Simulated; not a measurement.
## NaCaSc: reading a single point

```xyz
6
Lattice="-0.0246 4.3534 0.0625 4.2885 -0.0246 -0.0075 2.1457 2.0496 -8.2788" Properties=species:S:1:pos:R:3 pbc="T T T"
Sc    0.0130    2.1257    0.0086
Sc    1.9236    4.3268   -0.0398
Ca    2.2551    2.0644   -2.9690
Ca    4.1113    4.2379   -5.3869
Na    2.2609    2.0403   -6.1262
Na    4.2957    4.4032   -2.1061
```

Single point with r2SCAN, no spin polarisation. Cutoff 500 eV, PAW datasets, 4×4×2 (shifted by 0.5, 0, 0.5 steps) k mesh, fermi-dirac filling (width 0.1 eV).

**Question.** Is the cell too large or too small?

**Answer.** The pressure is 9.3 GPa (compression positive), so with the atoms held at these fractions the cell would first expand; the forces are large, so a full relaxation may end otherwise. The principal stresses 8.4, 9.4, 10.2 GPa differ, so its shape would change too.

**Question.** What do density and ELF say about some of the short contacts?

**Answer.** Sc–Na at 2.81 Å: least valence density 0.11 e/Å³ and ELF 0.12 there. Sc–Sc at 2.90 Å: least valence density 0.12 e/Å³ and ELF 0.07 there. Ca–Na at 2.94 Å: least valence density 0.07 e/Å³ and ELF 0.07 there. Both are smooth PAW fields, read partly inside the augmentation spheres.

**Question.** Where is the largest force?

**Answer.** The largest is on Sc2: 1.60 eV/Å, components (1.56, -0.22, 0.24). It makes 141° with the line to a nearest neighbour, Na6 at 2.81 Å, pointing away from it.

**Question.** What happens at the Fermi level?

**Answer.** It is a metal, with about 9.1 states/eV a cell as the mean within 0.25 eV of the Fermi level.

Origin: a known structure type with other elements, at an estimated volume, so it need not be a known compound. Caveats: many states at the Fermi level without spin polarisation, so a magnetic state may lie lower; the k mesh is coarse if the cell is a metal; atoms or cell far from equilibrium.

The run behind this (6 atoms in its input) took 39 s of wall time on one thread (processor not recorded). The program was a development build.
